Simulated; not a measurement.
Structure: a free-standing honeycomb monolayer of InBi, at its r2SCAN minimum. The sheet's in-plane cell has a = 4.749 Å, b = 4.749 Å (γ = 120.0°), and its outermost atoms lie 0.83 Å apart along the normal. In has 3 Bi at 2.87 Å; Bi has 3 In at 2.87 Å.

```xyz
2
Lattice="4.7487 0.0000 0.0000 -2.3744 4.1125 0.0000 0.0000 0.0000 24.6000" Properties=species:S:1:pos:R:3 pbc="T T F"
In    0.0000    2.7417    7.7830
Bi    2.3744    1.3708    8.6170
```
Periodic in the plane only; c spans the vacuum.

3 runs of the program on this cell differ in the functional (and in the settings that go with it). Levels are in eV from each run's valence top; v1 is the last filled band, c1 the first empty one.

Run A, mean stress -0.1 N/m (compression positive):
```tsv
point	v4	v3	v2	v1	c1	c2
Γ	-11.55	-3.06	0.00	0.00	0.65	3.06
M	-10.69	-5.51	-1.26	-0.74	1.52	2.60
K	-10.56	-5.55	-2.56	-0.21	1.53	4.76
```

Run B, mean stress -0.5 N/m (compression positive):
```tsv
point	v4	v3	v2	v1	c1	c2
Γ	-11.94	-3.19	0.00	0.00	1.35	3.89
M	-11.04	-5.73	-1.34	-0.81	2.23	3.40
K	-10.90	-5.77	-2.72	-0.25	2.25	5.60
```

Run C, mean stress 0.0 N/m (compression positive):
```tsv
point	v4	v3	v2	v1	c1	c2
Γ	-10.99	-2.95	0.00	0.00	0.45	2.90
M	-10.19	-5.20	-1.20	-0.76	1.23	2.36
K	-10.07	-5.24	-2.43	-0.26	1.21	4.58
```

Task: Match the runs to r2SCAN, HSE06, r2SCAN0.

Result: A is HSE06, B is r2SCAN0, C is r2SCAN. In order of the gap: r2SCAN 0.45, HSE06 0.65, r2SCAN0 1.35 eV.

These are computed values for a spin-unpolarised cell that may be hypothetical; none is a measurement.

Spin-orbit coupling is left out; in compounds of Pb, Bi, Tl or Hg it can lower a gap by up to about 1 eV, split its edges or invert the bands.

The stress of a hybrid is loosely converged in these runs.

Time and hardware: 6 timed runs behind this (inputs of 2 atoms) needed 6.2 to 65 s of wall time each (median 52 s), on 2 threads of AMD EPYC 7R13 (Zen 3), plus one NVIDIA H100 GPU for 4 of the runs. Among them: r2SCAN single point, 8.9 s on 2 threads; r2SCAN relaxation, 42 s on one NVIDIA H100 GPU, with 2 threads; HSE06 single point, 63 s on one NVIDIA H100 GPU, with 2 threads; r2SCAN0 single point, 65 s on one NVIDIA H100 GPU, with 2 threads. Each time covers all that its run computed. The hosts were shared, and the program was a development build.
